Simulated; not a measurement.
Computed with DFT PBE, scalar-relativistic, plane waves, PAW. Cutoff 420 eV, Γ-centred meshes of about 0.25 Å⁻¹ or finer for metals and 0.3 Å⁻¹ for insulators (2π included), Gaussian smearing. No spin polarisation.

Relaxed structures of Zn₂Pb₃, with energies over the first row. Coordination counts all near atoms (those within 1.25 times the shortest distance at each site; a plus sign parts nearer from farther groups; a slash parts the counts of unlike sites).

| # | form | sites | V (Å³/atom) | coordination | ΔE (meV/atom) |
| --- | --- | --- | --- | --- | --- |
| 1 | P-3m1 | Zn 2d; Pb 1a, 2d | 27.5 | Zn 7+1, Pb 4+7/6+6 | 0 |
| 2 | corundum type, R-3c | Zn 12c; Pb 18e | 27.4 | Zn 1+3, Pb 4 | 7 |
| 3 | P-4m2 | Zn 2g; Pb 2g, 1b | 27.4 | Zn 7, Pb 4+4/5+6 | 15 |
| 4 | Cmmm | Zn 4l; Pb 4j, 2a | 29.1 | Zn 2+2, Pb 6+1/8 | 80 |
| 5 | Pn-3m | Zn 4b; Pb 6d | 31.3 | Zn 6, Pb 4+4 | 137 |

A further structure, relaxed alike:

```cif
data_structure
_symmetry_space_group_name_H-M 'P6/mmm'
_symmetry_Int_Tables_number 191
_cell_length_a 5.3979
_cell_length_b 5.3979
_cell_length_c 5.7046
_cell_angle_alpha 90.000
_cell_angle_beta 90.000
_cell_angle_gamma 120.000
_cell_volume 143.95
loop_
_atom_site_label
_atom_site_type_symbol
_atom_site_symmetry_multiplicity
_atom_site_Wyckoff_symbol
_atom_site_fract_x
_atom_site_fract_y
_atom_site_fract_z
_atom_site_occupancy
Zn1 Zn 2 c 0.33333 0.66667 0.00000 1
Pb1 Pb 1 a 0.00000 0.00000 0.00000 1
Pb2 Pb 2 d 0.33333 0.66667 0.50000 1
```

Question: Where does it fall in the ranking, and at what energy?

Answer: It falls between rows 4 and 5, 107 meV/atom above row 1, with space group P6/mmm (No. 191) and 28.8 Å³/atom. Counting all near atoms, this cell has Zn 8, Pb 5/6 and row 1 has Zn 7+1, Pb 4+7/6+6. Around Zn lie 2 Pb at 2.85 Å, 3 Pb at 3.12 Å and 3 Zn at 3.12 Å; Pb on a site of symmetry 6/mmm has 6 Zn at 3.12 Å; around Pb on a site of symmetry -6m2 lie 2 Zn at 2.85 Å and 3 Pb at 3.12 Å.

Even the lowest cell shown lies +0.14 eV/atom against the elements' standard structures at this level. The k mesh leaves some 4 meV/atom of noise in the energy of each metallic cell. These runs have no spin–orbit coupling, which can matter for Pb. With atoms moved at random, row 1 ended within 5 meV/atom of its own energy, in a cell of lower symmetry. Other cells relaxed within their symmetry can be saddle points. Some structure types and database cells were kept out of the candidates from the start, so a known form may be missing.

Wall-clock times, where recorded: PBE cell relaxation (6 runs, 5 to 10 atoms), 37 s to 4 min each on one thread; PBE phonon run, 3.1 min on 3 threads. They ran on Intel Xeon Platinum 8375C (Ice Lake). Launch command of the longest: `dft run input.yaml --threads 1 --pin off --max-ram 2560MiB --backend cpu --events-out ev --progress --plain --runs-dir out`. This isn't a like-for-like benchmark. The hosts were shared, so the times are rough. The program was a development build.
